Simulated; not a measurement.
## Trial structures of ZnSi₂N₂: starts and ends

Theory: DFT PBE, scalar-relativistic, plane waves, PAW. All cells share a 420 eV cutoff and Γ-centred k meshes spaced at most about 0.3 Å⁻¹ (about 0.25 or finer for metals, 2π included). No spin polarisation in the final relaxations.

Each guess was relaxed in cell and atoms at zero pressure, within the symmetry of its start. All energies are static (0 K, no zero-point motion). Coordination counts N atoms around Si and Zn (those within 1.25 times the shortest such distance or 1.15 times the sum of covalent radii; a plus sign parts nearer from farther groups; the shortest distance is added where it is long for a bond).

| guess | made from | start group | V start (Å³/atom) | end group | V end (Å³/atom) | coordination at the end | gap on mesh (eV) | E over the lowest end (meV/atom) |
| --- | --- | --- | --- | --- | --- | --- | --- | --- |
| 1 | Ba2ZnN2 type | I4/mmm | 13.7 | I4/mmm | 11.2 | Zn 2 from 2.9 Å, Si 5 | 0 | 484 |
| 2 | YbMn2Sb2 type | P-3m1 | 15.8 | P-3m1 | 13.9 | Zn 6 from 3.4 Å, Si 3 | 0 | 0 |
| 3 | CeMg2Si2 type | P4/mmm | 14.4 | P4/mmm | 13.0 | Zn 8 from 3.5 Å, Si 4 | 0 | 1235 |
| 4 | EuB2C2 type | P4_2/mmc | 10.6 | P4_2/mmc | 11.5 | Zn 8 from 3.2 Å, Si 2+2 | 0 | 529 |
| 5 | CaH2O2 type | C2 | 12.8 | ? | ? | ? | ? | ? |
| 6 | BaB2Rh2 type | I4/mmm | 14.2 | I4/mmm | 13.8 | Zn 2 from 2.6 Å, Si 4 | 0 | 753 |

Guess 5 as it starts:

```xyz
5
Lattice="3.2966 -1.8742 0.0000 3.2966 1.8742 0.0000 -0.6602 0.0000 5.1884" Properties=species:S:1:pos:R:3 pbc="T T T"
Zn    3.2966   -1.6682    0.0000
Si    1.5195    0.5322    3.0273
Si    4.4135    0.5322    2.1611
N     1.5202    0.2009    3.9936
N     4.4127    0.2009    1.1949
```

Q: Predict the end of this guess and its energy over the lowest end.

A: It ends in space group P-3m1 (No. 164), with a = 3.362 Å, c = 6.857 Å, 13.4 Å³/atom and no gap. It lies 0.66 eV/atom over the lowest end, above guess 4 and below guess 6. The shortest distance is 1.64 Å (Si–N) in this end and 1.76 Å (Si–N) in the lowest (guess 2). This end holds Si–Si nets (shortest 2.40 Å); in the lowest (guess 2) the shortest Si–Si distance is 2.86 Å.

```yaml
crystal:
  lattice:
    - [3.36192, 0.00000, 0.00000]
    - [-1.68096, 2.91150, 0.00000]
    - [0.00000, 0.00000, 6.85706]
  atoms:
    - { symbol: Zn, position: [0.00000, 0.00000, 0.00000] }
    - { symbol: Si, position: [0.33333, 0.66667, 0.60325] }
    - { symbol: Si, position: [0.66667, 0.33333, 0.39675] }
    - { symbol: N, position: [0.33333, 0.66667, 0.84310] }
    - { symbol: N, position: [0.66667, 0.33333, 0.15690] }
```

Energies over the elements count from the elements' standard structures at the same level (N₂ as a molecule), with no fitted energy shifts.

Q: Is the lowest end bound against the elements?

A: Yes: its formation energy is −0.32 eV/atom. A negative formation energy is needed for stability but isn't enough: competing phases decide.

Weakly bound directions are ill-defined at this level, which has no dispersion term (P-3m1 at 13.9 Å³/atom), and this can change margins and order among such cells. The zero gap of P-3m1 at 13.9 Å³/atom may come from the functional, which often closes small gaps, or the cell may be a true semimetal. Cells relaxed within their symmetry can be saddle points. A lower structure may well exist outside this small set. Some candidate types were left out of the draw beforehand, so a known form may be missing.

The lowest end favours silicon–nitrogen bonding over zinc–nitrogen bonding: each Si has three N neighbours, while the nearest N lies 3.4 Å from Zn, too far for a normal bond. Guess 5 does the reverse. Its coordinates place Zn in an octahedron of N, but each Si keeps only one N and completes its tetrahedron with Si. The short 1.64 Å contact doesn't make up for the lost polar Si–N bonds, which probably explains much of the 0.66 eV/atom penalty. Terminal N also leaves too few electrons to fill all the N lone pairs, consistent with the missing gap. Si–N coordination alone doesn't order the set, however, since guesses 3 and 6 have four N around Si and lie higher still, so strain and bond geometry must matter too.

The negative formation energy probably reflects strong Si–N bonding rather than a favourable role for Zn. At this nitrogen-poor composition, separation into silicon nitride, silicon and zinc is a likely escape route, and its energy isn't tested here.

Time and hardware: 6 of the runs behind this (PBE cell relaxation; inputs of 5 to 10 atoms) needed 49 s to 4.9 min of wall time each (median 2.5 min), on one thread of Intel Xeon at 2.7 GHz. Launch command: `dft run input.yaml --threads 1 --pin off --max-ram 2560MiB --backend cpu --events-out ev --progress --plain --runs-dir out`. The hosts were shared, and the program was a development build.
